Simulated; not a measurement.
# Strain and the gap of AgRhO2 (3R delafossite)

AgRhO2 (3R delafossite), relaxed with r2SCAN in a PAW code. The symmetry is R-3m (No. 166, trigonal); a = 3.074 Å, c = 18.686 Å in the conventional setting, 12.75 Å³ an atom. Ag has 2 O at 2.10 Å; Rh has 6 O at 2.04 Å; O has 3 Rh at 2.04 Å and 1 Ag at 2.10 Å.

The axes x, y and z are those of this cell:
```yaml
crystal:
  lattice:
    - [1.53724, 0.88752, 6.22874]
    - [-1.53724, 0.88752, 6.22874]
    - [0.00000, -1.77505, 6.22874]
  atoms:
    - { symbol: Ag, position: [0.00000, 0.00000, 0.00000] }
    - { symbol: Rh, position: [0.50000, 0.50000, 0.50000] }
    - { symbol: O, position: [0.11258, 0.11258, 0.11258] }
    - { symbol: O, position: [0.88742, 0.88742, 0.88742] }
```

Unstrained: PBE gives an indirect gap of 0.469 eV, from k = (-0.010, 0.354, -0.370) to k = (0.096, 0.414, 0.414); the least direct gap is 0.713 eV at k = (0.100, 0.400, 0.400). r2SCAN gives an indirect gap of 0.859 eV, from k = (-0.010, 0.354, -0.370) to k = (0.096, 0.414, 0.414); the least direct gap is 1.113 eV at k = (0.100, 0.400, 0.400). HSE06 gives an indirect gap of 2.111 eV, from k = (-0.010, 0.354, -0.370) to k = (0.096, 0.414, 0.414); the least direct gap is 2.456 eV at k = (0.100, 0.400, 0.400). Meshes: PBE 10×10×10, r2SCAN 10×10×10, HSE06 6×6×6. Strains are changes of length per length. After each strain the atoms were relaxed again with r2SCAN in this cell and within any symmetry left, so distortions that break it or need a larger cell weren't tested; points keep the names that they have in the unstrained zone. The cell comes from a prototype generator: it can be a known phase or a hypothetical one. Spin polarisation is off.

Changes of the least gap in eV (an overlap counts as a negative gap):
```csv
strain,volume change (%),space group,PBE,r2SCAN,HSE06,"energy rise, r2SCAN (meV/atom)"
"epitaxial +1.0 % in the xy plane, free normal strain -0.72 %",+1.3,R-3m,+0.021,+0.022,+0.035,1.9
"epitaxial +0.5 % in the xy plane, free normal strain -0.36 %",+0.6,R-3m,+0.011,+0.012,+0.019,0.5
uniaxial +1.5 % along x,+1.5,C2/m,-0.014,-0.015,-0.009,2.1
uniaxial +1.0 % along z,+1.0,R-3m,-0.036,-0.038,-0.045,1.3
```

Epitaxial +1.0 % in the xy plane, free normal strain -0.72 %. HSE06: the gap goes from 2.111 to 2.146 eV (+0.035 eV); the edges go from (-0.010, 0.354, -0.370) → (0.096, 0.414, 0.414) to (0, 0.365, -0.365) → (0.091, 0.411, 0.411). Stress change with r2SCAN, compression positive: xx -2.36, yy -2.36, zz -0.01 GPa.

Epitaxial +0.5 % in the xy plane, free normal strain -0.36 %. HSE06: the gap goes from 2.111 to 2.130 eV (+0.019 eV); the edges go from (-0.010, 0.354, -0.370) → (0.096, 0.414, 0.414) to (0, 0.365, -0.365) → (0.091, 0.411, 0.411). Stress change with r2SCAN, compression positive: xx -1.20, yy -1.20, zz -0.01 GPa.

Uniaxial +1.5 % along x, other directions held. HSE06: the gap goes from 2.111 to 2.102 eV (-0.009 eV); the edges go from (-0.010, 0.354, -0.370) → (0.096, 0.414, 0.414) to (0.370, -0.370, 0) → (0.094, 0.417, 0.411). Stress change with r2SCAN, compression positive: xx -3.43, yy -1.42, zz -1.80, yz +0.06 GPa.

Uniaxial +1.0 % along z, other directions held. HSE06: the gap goes from 2.111 to 2.066 eV (-0.045 eV); the edges go from (-0.010, 0.354, -0.370) → (0.096, 0.414, 0.414) to (-0.010, 0.354, -0.370) → (0.099, 0.414, 0.414). Stress change with r2SCAN, compression positive: xx -1.19, yy -1.19, zz -3.28 GPa.

Spin-orbit coupling is left out.

Where an edge lies off the special points, it is a point of the mesh or the k point where a search put PBE's edge or least direct gap, reused for the other functionals, whose own edges may lie a little apart.

Coordinates of k points refer to the reciprocal vectors of the primitive cell of the runs.

Wall times with 4 atoms in the input: PBE single point (5 runs), 3.3 to 8.4 s each; r2SCAN single point (5 runs), 7.1 to 15 s each; HSE06 single point (5 runs), 1.8 to 2.6 min each. They ran on 4 threads of Arm Neoverse V1. Launch command: `dft run input.yaml --threads 4 --pin off --max-ram 4608MiB --backend cpu --events-out ev --progress --plain --runs-dir out`. The times give a sense of scale, and aren't a controlled comparison. The hosts were shared with other jobs. The program was a development build.
